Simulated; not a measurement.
**BaAg$_{2}$Se$_{2}$ single point**

input.yaml

```yaml
crystal:
  lattice:
    - [4.467281, 0.0, 0.0]
    - [-2.233641, 3.868782, 0.0]
    - [0.0, 0.0, 7.327319]
  atoms:
    - { symbol: Ba, position: [0.0, 0.0, 0.0] }
    - { symbol: Ag, position: [0.3333, 0.6667, 0.6225] }
    - { symbol: Ag, position: [0.6667, 0.3333, 0.3775] }
    - { symbol: Se, position: [0.3333, 0.6667, 0.2529] }
    - { symbol: Se, position: [0.6667, 0.3333, 0.7471] }
  symmetry: { tolerance: 0.0003 }
kpoints:
  mp_grid: { grid: [7, 7, 4], shift: [0, 0, 0] }
  band_path:
    path:
      - [0.0, 0.0, 0.0]
      - [0.5, 1.5e-07, 0.0]
      - [0.33333333, 0.33333348, 0.0]
      - [0.0, 0.0, 0.0]
      - [0.0, 0.0, 0.5]
      - [0.5, 1.5e-07, 0.5]
      - [0.33333333, 0.33333348, 0.5]
      - [0.0, 0.0, 0.5]
      - [0.5, 1.5e-07, 0.5]
      - [0.5, 1.5e-07, 0.0]
      - [0.33333333, 0.33333348, 0.5]
    npoints: 6
magnetization:
  spin_polarized: false
scf:
  occupations: { method: fermi_dirac }
  lower_state_search: "off"
  max_iter: 200
hamiltonian:
  pseudopotentials: { kind: paw }
  xc: pbe
basis:
  ecutwfc: 420
  fft_grid_basis: typed
output:
  forces: true
  stress: true
  eigenvalues: true
  bader: true
  populations: true
  elf: true
  write_potential: true
  volumetric_format: npy
  dos:
    e_range: [-12, 8]
    de: 0.05
    projected: { site_lists: { Ag: [Ag], Ba: [Ba], Se: [Se] } }
checkpoint:
  read: saved_state
```

The saved state is an earlier solution for the same cell, perhaps on another mesh. 

Output (shortened):

```
Warning: the atoms were moved onto the symmetric positions of the space group found under crystal.symmetry.tolerance 3.0e-4 (fractional; no operation is sought that the atoms, as they stand in a round, miss by more than twice it, and no atom is moved by as much as it), and the run uses the moved positions.
Pseudopotentials: kind: paw
Pseudopotential: Ba, paw, valence charge 10, recommended cutoff 420 eV (normal), Ba.paw
Pseudopotential: Ag, paw, valence charge 19, recommended cutoff 420 eV (normal), Ag.paw
Pseudopotential: Se, paw, valence charge 16, recommended cutoff 420 eV (normal), Se.paw
Functional definition: PBE
  exchange = pbe_x(kappa = kappa, mu = beta*pi^2/3)
  correlation = pbe_c(beta = beta)
Crystal: 5 atoms, lattice volume = 126.638 Å³
Basis set: ecut = 420 eV, 2539 PW (Γ), exchange–correlation on 60×60×100 points (8 copies of the dense FFT grid, shifted against one another)
Bands: 48, of which v1, the nominal top of the filled ones, is band 40 counted from 1 (39 counted from 0)
Symmetry: 12 space group operations
Space group: P-3m1 (ITA 164), of the structure as read, at distance tolerance 1.5e-3 Å
k-points: 28 of 196
Initial density: read from a saved state, or passed on in memory by an earlier SCF of this step, an earlier step, the calling program or the single point that the run made first
Functional: x = pbe(κ = 0.804, μ = 0.2195), c = pbe(β = 0.0667)
SCF iter   1: F=—  Δρ=5.62e-4  dr2=9.39e-4
SCF iter   2: F=—  Δρ=2.78e-4  dr2=1.86e-4
SCF iter   3: F=—  Δρ=1.00e-4  dr2=1.92e-5
SCF iter   4: F=—  Δρ=3.70e-5  dr2=1.94e-6
SCF iter   5: F=—  Δρ=9.71e-6  dr2=1.65e-7
SCF iter   6: F=-32073.1736 eV  Δρ=3.40e-6  dr2=2.61e-8
Free energy (F): -32073.1736 eV
Harris-Foulkes:  -32073.1736 eV  (|F-HF|=1.85e-8)
Internal energy: -32073.1728 eV  (E = F + TS)
E sigma→0 (E₀):  -32073.1732 eV
Entropy (-TS):   -0.0008 eV (-0.155 meV/atom)
Fermi energy:    10.7265 eV
--- Per-component energies (eV) ---
  E_band       = -1410.1613
  E_kinetic    = 1465.7194
  E_local      = -12148.6130  (includes V_loc(G=0)·N_el)
  E_nonlocal   = -970.8820
  E_hartree    = 5736.4428
  E_xc         = -747.6498
  E_vxc        = -803.7084  (∫ρ·V_xc dr)
  E_paw        = -16855.7646  (= ΣΔE_a)
  E_vpaw       = -425.5664  (= ΣTr[D̂ρ^β])
  E_aug_tail   = -0.0006  (compensation charges beyond the density's cutoff)
  E_ewald      = -8552.4251
  E_smearing   = -0.0008  (= −TS)
--- Forces (eV/Å), atoms counted from 1 ---
  atom   1  Ba     0.0000     0.0000     0.0000
  atom   2  Ag     0.0000     0.0000     0.0915
  atom   3  Ag     0.0000     0.0000    -0.0915
  atom   4  Se     0.0000     0.0000     0.0341
  atom   5  Se     0.0000     0.0000    -0.0341
--- Stress (GPa, compression-positive) ---
        3.5475       0.0000       0.0000
        0.0000       3.5475       0.0000
        0.0000       0.0000       3.7190
  P = ⅓ Tr σ = 3.6047 GPa (36.047 kbar)
```

Absolute energies hang on the potentials; compare differences alone.

Origin: a known structure type with other elements, at an estimated volume, so it need not be a known compound.

The run behind this (5 atoms in its input) needed 53 s (wall time) on one thread (processor not recorded). The program was a development build.
